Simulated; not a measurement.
An input:

```yaml
crystal:
  lattice:
    - [0.0, 3.2145593247, 3.2145593247]
    - [3.2145593247, 0.0, 3.2145593247]
    - [3.2145593247, 3.2145593247, 0.0]
  atoms:
    - { symbol: Zr, position: [0.125, 0.125, 0.125] }
    - { symbol: Zr, position: [0.875, 0.875, 0.875] }
hamiltonian:
  xc: r2scan
  pseudopotentials:
    kind: paw
    paw:
      Zr: "pseudopotentials/Zr.paw"
basis:
  ecutwfc: 500
  fft_grid_basis: typed
kpoints:
  mp_grid: { grid: [10, 10, 10], shift: [0, 0, 0] }
magnetization:
  spin_polarized: false
scf:
  occupations: { method: fermi_dirac, width: 0.1 }
  lower_state_search: "off"
output:
  stress: true
```

Output

```
Engine: dft, x86_64-unknown-linux-gnu
Pseudopotentials: kind: paw
Pseudopotential: Zr, paw, valence charge 12, recommended cutoff 500 eV (meta_gga) 
Functional definition: r2SCAN
  parameter k0 = 0.174
  parameter k1 = 0.065
  parameter a1 = 4.9479
  exchange = r2scan_x(k0 = k0, k1 = k1, a1 = a1)
  correlation = r2scan_c
Crystal: 2 atoms, lattice volume = 66.435 Å³
Basis set: ecut = 500 eV, 1687 PW (Γ), exchange–correlation on 144×144×144 points (64 copies of the dense FFT grid, shifted against one another)
Bands: 16, of which v1, the nominal top of the filled ones, is band 12 counted from 1 (11 counted from 0)
Symmetry: 48 space group operations
Space group: Fd-3m (ITA 227), of the structure as read, at distance tolerance 4.1e-5 Å
k-points: 47 of 1000
Non-local potential: Zr, projectors of the file, l = 0: 3, l = 1: 2, l = 2: 2, l = 3: 2
PAW form: soft (Blöchl's): semilocal exchange-correlation on the pseudo side does not see the compensation charge
PAW frozen core: Zr, regenerated for the run's functional (the file was generated under x = pbe(κ = 0.804, μ = 0.2195149727645171), c = pbe(β = 0.06672455060314922))
PAW one-centre angular grid: Zr, 590 points (default); XC on 160 Gauss nodes
Initial density: superposition of atomic densities (neutral atoms: chi_scale 0, normalization atom), corrected by the library's trained network
Initial wavefunctions: pseudopotential atomic-orbital guess
Functional: x = r2scan, c = r2scan; τ floored in thin density (d = 2e-4 eV/Å³)
SCF iter   1: F=-8384.841235 eV  HF=-8384.829085 eV  |F-HF|=1.21e-2  |Δ(HF+E_count)|=         —  Δρ=9.63e-3  dr2=6.48e-2  dr2_τ=1.21e-2  ethr=1.77e-3  ⟨swp⟩=4.6  Hψ=3425  notcnv=0
SCF iter   2: F=-8384.861161 eV  HF=-8384.854991 eV  |F-HF|=6.17e-3  |Δ(HF+E_count)|=   2.59e-2  Δρ=5.52e-3  dr2=2.06e-2  dr2_τ=7.00e-4  ethr=2.70e-4  ⟨swp⟩=3.0  Hψ=2012  notcnv=0
SCF iter   3: F=-8384.867215 eV  HF=-8384.867416 eV  |F-HF|=2.01e-4  |Δ(HF+E_count)|=   1.24e-2  Δρ=1.79e-3  dr2=3.30e-3  dr2_τ=9.55e-5  ethr=8.58e-5  ⟨swp⟩=2.3  Hψ=1283  notcnv=0
SCF iter   4: F=-8384.868207 eV  HF=-8384.868155 eV  |F-HF|=5.18e-5  |Δ(HF+E_count)|=   7.38e-4  Δρ=4.81e-4  dr2=1.03e-4  dr2_τ=1.48e-5  ethr=1.38e-5  ⟨swp⟩=2.0  Hψ=1455  notcnv=0
SCF iter   5: F=-8384.868238 eV  HF=-8384.868223 eV  |F-HF|=1.54e-5  |Δ(HF+E_count)|=   6.82e-5  Δρ=9.94e-5  dr2=8.16e-6  dr2_τ=4.88e-7  ethr=4.29e-7  ⟨swp⟩=3.0  Hψ=1763  notcnv=0
SCF iter   6: F=-8384.868242 eV  HF=-8384.868240 eV  |F-HF|=2.51e-6  |Δ(HF+E_count)|=   1.67e-5  Δρ=5.19e-5  dr2=1.29e-6  dr2_τ=1.01e-7  ethr=3.40e-8  ⟨swp⟩=3.0  Hψ=1567  notcnv=0
SCF iter   7: F=-8384.868243 eV  HF=-8384.868243 eV  |F-HF|=1.56e-7  |Δ(HF+E_count)|=   3.59e-6  Δρ=1.16e-5  dr2=9.78e-8  dr2_τ=5.67e-9  ethr=4.17e-10  ⟨swp⟩=3.7  Hψ=3494  notcnv=0
SCF 1 converged in 7 iterations: F = -8384.868243 eV  dr2 = 9.78e-8
SCF converged after 7 iterations
Free energy (F): -8384.868243 eV
Harris-Foulkes:  -8384.868243 eV  (|F-HF|=1.56e-7)
Internal energy: -8384.700240 eV  (E = F + TS)
E sigma→0 (E₀):  -8384.784242 eV
Entropy (-TS):   -0.168004 eV (-84.002 meV/atom)
Fermi energy:    8.590921 eV
--- Per-component energies (eV) ---
  E_band       = -339.281643
  E_kinetic    = 661.636627
  E_local      = -1838.320978  (includes V_loc(G=0)·N_el)
  E_nonlocal   = 166.790320
  E_hartree    = 612.721667
  E_xc         = -305.939968
  E_vxc        = -415.797085  (∫ρ·V_xc dr)
  E_paw        = -5943.883536  (= ΣΔE_a)
  E_vpaw       = -164.607071  (= ΣTr[D̂ρ^β])
  E_aug_tail   = 0.000020  (compensation charges beyond the density's cutoff)
  E_vtau       = 25.565298  (kinetic-family band-sum trace: ∫τ·v_τ [+ j·A + Jᵃ·Aᵃ] dr)
  E_ewald      = -1737.374908
  E_core_change = -0.329483  (= ΣΔE_core)
  E_smearing   = -0.168004  (= −TS)
  E_closure    = -0.000000  (closes the sum)
  Σ components = -8384.868243   (vs F -8384.868243, Δ=0.00e0)
--- Stress (GPa, compression-positive) ---
       -3.327223       0.000000       0.000000
       -0.000000      -3.327223      -0.000000
        0.000000      -0.000000      -3.327223
  P = ⅓ Tr σ = -3.3272 GPa (-33.272 kbar)
```

Launched by

```sh
dft run input.yaml --threads 1 --pin off --max-ram 3584MiB --backend cpu --events-out ev --progress --plain --runs-dir out
```

On 1 thread of Intel(R) Xeon(R) Platinum 8259CL CPU @ 2.50GHz (Skylake/Cascade Lake) (shared host) this took about 9.4 s of wall time and 9.3 s of CPU time.
